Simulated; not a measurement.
# NdGa₂: estimating a transition pressure

Method: DFT PBE, scalar-relativistic, plane waves, PAW, and for the lanthanide a 4f-in-core norm-conserving potential. Settings: cutoff 660 eV, Γ-centred meshes spaced at most about 0.3 Å⁻¹, and about 0.25 Å⁻¹ or finer for metals (2π included), Gaussian smearing. No spin polarisation.

These are static total energies at zero pressure. All cells are relaxed at this level.

```csv
form,space group,conventional cell,V (Å³/atom),E over A (meV/atom)
A,P6/mmm (No. 191),"a = 4.278 Å, c = 4.274 Å",22.58,0
B,Fd-3m (No. 227),a = 7.961 Å,21.02,122
```

**Question.** Estimate the pressure at which B overtakes A in enthalpy, neglecting compression.

**Answer.** With H = E + PV and fixed volumes, the enthalpies cross at P = ΔE/(V_A − V) for a denser form of volume V). For B: 0.122 eV / 1.56 Å³ = 0.0782 eV/Å³ = 13 GPa. (1 eV/Å³ = 160.2 GPa.) The more open form is usually the softer one, so ΔV shrinks under load and the true crossing tends to lie higher; dense phases that weren't computed may step in before it.

Origin: A, reached from a cell as deposited in COD, among other starts; B, invented.

The lanthanide is trivalent by construction, without f bands, f moments or other valences.
